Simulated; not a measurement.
# TiBr2: relaxation of cell and atoms

Method: DFT, PBE, PAW with the program's default frozen-core files, scalar-relativistic.

Command: `dft run input.yaml --threads 2 --pin off --max-ram 5120MiB --backend cpu --events-out ev --progress --plain --runs-dir out` The run took 41 s on 2 threads of Arm Neoverse V1, with other jobs on the host, peak memory 0.47 GiB.

```yaml
crystal:
  lattice:
    - [5.9058668231, 0.0, 0.0]
    - [0.0, 5.9058668231, 0.0]
    - [0.0, 0.0, 3.8978721033]
  atoms:
    - { symbol: Ti, position: [0.0, 0.0, 0.0] }
    - { symbol: Ti, position: [0.5, 0.5, 0.5] }
    - { symbol: Br, position: [0.305, 0.305, 0.0] }
    - { symbol: Br, position: [0.695, 0.695, 0.0] }
    - { symbol: Br, position: [0.805, 0.195, 0.5] }
    - { symbol: Br, position: [0.195, 0.805, 0.5] }
kpoints:
  mp_grid: { grid: [5, 5, 8] }
scf:
  occupations: { method: fermi_dirac, width: 0.03 }
hamiltonian:
  xc: pbe
  pseudopotentials: { kind: paw }
output:
  forces: true
  stress: true
  write_density: true
  write_potential: true
  elf: true
  volumetric_format: npy
relax:
  f_tol: 0.005
  max_steps: 80
  cell: {}
```

The cell is built from the rutile type as a first guess.

The cutoff is 420 eV; energies and pressures of the walk include the program's estimate of the Pulay term.

Each frame lists the cell vectors (Å), then Cartesian positions (Å) and forces (eV/Å). Free energies count from the first step, -16136.5832 eV.

The walk took 9 evaluations in all; steps that aren't listed are left out.

Step 1: E = 0.0 meV, P = 7.09 GPa

```
cell 5.9059 0.0000 0.0000 0.0000 5.9059 0.0000 0.0000 0.0000 3.8979
Ti    0.0000    0.0000    0.0000     0.000   0.000   0.000
Ti    2.9529    2.9529    1.9489     0.000   0.000   0.000
Br    1.8013    1.8013    0.0000    -0.570  -0.570   0.000
Br    4.1046    4.1046    0.0000     0.570   0.570   0.000
Br    4.7542    1.1516    1.9489    -0.570   0.570   0.000
Br    1.1516    4.7542    1.9489     0.570  -0.570   0.000
```

Step 2: E = -566.2 meV, P = 0.60 GPa

```
cell 6.1936 0.0000 0.0000 0.0000 6.1936 0.0000 0.0000 0.0000 3.8458
Ti    0.0000    0.0000    0.0000     0.000   0.000   0.000
Ti    3.0968    3.0968    1.9229     0.000   0.000   0.000
Br    1.8180    1.8180    0.0000     0.059   0.059   0.000
Br    4.3756    4.3756    0.0000    -0.059  -0.059   0.000
Br    4.9149    1.2788    1.9229     0.059  -0.059   0.000
Br    1.2788    4.9149    1.9229    -0.059   0.059   0.000
```

Step 3: E = -762.1 meV, P = -0.24 GPa

```
cell 6.3617 0.0000 0.0000 0.0000 6.3617 0.0000 0.0000 0.0000 3.6526
Ti    0.0000    0.0000    0.0000     0.000   0.000   0.000
Ti    3.1808    3.1808    1.8263     0.000   0.000   0.000
Br    1.8315    1.8315    0.0000     0.123   0.123   0.000
Br    4.5302    4.5302    0.0000    -0.123  -0.123   0.000
Br    5.0123    1.3494    1.8263     0.123  -0.123   0.000
Br    1.3494    5.0123    1.8263    -0.123   0.123   0.000
```

Step 4: E = -836.1 meV, P = 0.09 GPa

```
cell 6.4850 0.0000 0.0000 0.0000 6.4850 0.0000 0.0000 0.0000 3.4626
Ti    0.0000    0.0000    0.0000     0.000   0.000   0.000
Ti    3.2425    3.2425    1.7313     0.000   0.000   0.000
Br    1.8482    1.8482    0.0000     0.078   0.078   0.000
Br    4.6367    4.6367    0.0000    -0.078  -0.078   0.000
Br    5.0907    1.3943    1.7313     0.078  -0.078   0.000
Br    1.3943    5.0907    1.7313    -0.078   0.078   0.000
```

Step 5: E = -840.0 meV, P = 0.01 GPa

```
cell 6.4794 0.0000 0.0000 0.0000 6.4794 0.0000 0.0000 0.0000 3.4840
Ti    0.0000    0.0000    0.0000     0.000   0.000   0.000
Ti    3.2397    3.2397    1.7420     0.000   0.000   0.000
Br    1.8580    1.8580    0.0000     0.016   0.016   0.000
Br    4.6214    4.6214    0.0000    -0.016  -0.016   0.000
Br    5.0977    1.3817    1.7420     0.016  -0.016   0.000
Br    1.3817    5.0977    1.7420    -0.016   0.016   0.000
```

Step 6: E = -840.3 meV, P = -0.02 GPa

```
cell 6.4869 0.0000 0.0000 0.0000 6.4869 0.0000 0.0000 0.0000 3.4797
Ti    0.0000    0.0000    0.0000     0.000   0.000   0.000
Ti    3.2434    3.2434    1.7398     0.000   0.000   0.000
Br    1.8620    1.8620    0.0000     0.001   0.001   0.000
Br    4.6249    4.6249    0.0000    -0.001  -0.001   0.000
Br    5.1054    1.3815    1.7398     0.001  -0.001   0.000
Br    1.3815    5.1054    1.7398    -0.001   0.001   0.000
```

Step 7: E = -845.9 meV, P = 0.08 GPa (the cell of the step before, solved again on a basis chosen afresh, hence the jump)

Task: How does the relaxation end?

Result: It converges, with a = 6.494 Å, b = 6.494 Å, c = 3.477 Å, α = 90.00°, β = 90.00°, γ = 90.00° (conventional cell, space group P4_2/mnm). The last solve (on a basis chosen afresh for the final cell, so its energy is not quite comparable) gives E = -846.1 meV, P = 0.00 GPa:
```
cell 6.4945 0.0000 0.0000 0.0000 6.4945 0.0000 0.0000 0.0000 3.4770
Ti    0.0000    0.0000    0.0000     0.000   0.000   0.000
Ti    3.2472    3.2472    1.7385     0.000   0.000   0.000
Br    1.8642    1.8642    0.0000     0.000   0.000   0.000
Br    4.6303    4.6303    0.0000     0.000   0.000   0.000
Br    5.1114    1.3830    1.7385     0.000   0.000   0.000
Br    1.3830    5.1114    1.7385     0.000   0.000   0.000
```
